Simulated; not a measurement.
YP (WC-type structure)

Computed with an electronic-structure code (plane waves, PAW, 420 eV cutoff): PBE, scalar-relativistic, no spin polarisation, 10×10×10 k-mesh, Gaussian smearing of 0.05 eV. The datasets are the program's generated set soft_2.

```
CELL_PARAMETERS angstrom
3.90833 0.00000 0.00000
-1.95417 3.38472 0.00000
0.00000 0.00000 3.56121
ATOMIC_POSITIONS crystal
Y 0.00000 0.00000 0.00000
P 0.66667 0.33333 0.50000
```

This is a trial structure; measured cells of the compound in the Crystallography Open Database are in space group Fm-3m (rock salt).

The cell above was scaled in volume, and shape and atoms were relaxed at each volume within its symmetry. Energies are counted from the cell above.

```tsv
V (Å³/atom)	ΔE (meV/atom)	P from the stress (GPa)
22.259	19.33	5.00
22.613	9.98	3.50
23.084	2.43	1.67
23.555	0.00	0.01
24.026	2.23	-1.50
24.497	8.69	-2.87
25.204	25.43	-4.68
25.910	49.60	-6.24
```

Do the energies and the pressures agree? Compare −ΔE/ΔV between neighbouring points (1 meV/Å³ = 0.1602 GPa) with the mean of their pressures.

```json
{"interval (Å³/atom)": "22.26 to 22.61", "−ΔE/ΔV (GPa)": "4.2", "mean P (GPa)": "4.2"}
{"interval (Å³/atom)": "22.61 to 23.08", "−ΔE/ΔV (GPa)": "2.6", "mean P (GPa)": "2.6"}
{"interval (Å³/atom)": "23.08 to 23.55", "−ΔE/ΔV (GPa)": "0.8", "mean P (GPa)": "0.8"}
{"interval (Å³/atom)": "23.55 to 24.03", "−ΔE/ΔV (GPa)": "-0.8", "mean P (GPa)": "-0.7"}
{"interval (Å³/atom)": "24.03 to 24.50", "−ΔE/ΔV (GPa)": "-2.2", "mean P (GPa)": "-2.2"}
{"interval (Å³/atom)": "24.50 to 25.20", "−ΔE/ΔV (GPa)": "-3.8", "mean P (GPa)": "-3.8"}
{"interval (Å³/atom)": "25.20 to 25.91", "−ΔE/ΔV (GPa)": "-5.5", "mean P (GPa)": "-5.5"}
```
They differ by 0.02 GPa at most.

What do the two routes give for V0, B0 and B0′?

A third-order Birch–Murnaghan fit of the energies: V0 = 23.56 Å³/atom, B0 = 79 GPa, B0′ = 3.9. A polynomial of P in ln V, with B = −dP/d ln V at P = 0: V0 = 23.56 Å³/atom, B0 = 79 GPa, B0′ = 3.9.

B0·V0 = 79.0 GPa × 23.56 Å³ = 11.62 eV/atom sets the scale: near the minimum ΔE ≈ ½ B0 V0 x², with x = V/V0 − 1, and a pressure of 0.8 GPa squeezes the volume by about 1 %. At the ends of the curve: x = −5.5 % predicts 17.6 meV/atom and the run gives 19.3; x = +10.0 % predicts 58.0 meV/atom and the run gives 49.6. Compression costs more and expansion less than the parabola says, since the crystal stiffens as it shrinks; B0′ measures that. The run is a metal.

Wall times with 2 atoms in the input, where recorded: PBE fixed-volume relaxation (7 runs), 9.8 to 11 s each; PBE single point, 16 s. They ran on 2 threads of Arm Neoverse V2. Launch command: `dft run input.yaml --threads 2 --pin off --max-ram 2662MiB --backend cpu --events-out ev --progress --plain --runs-dir out`. Each time covers all that its run computed. The hosts were shared with other jobs. The program was a development build.
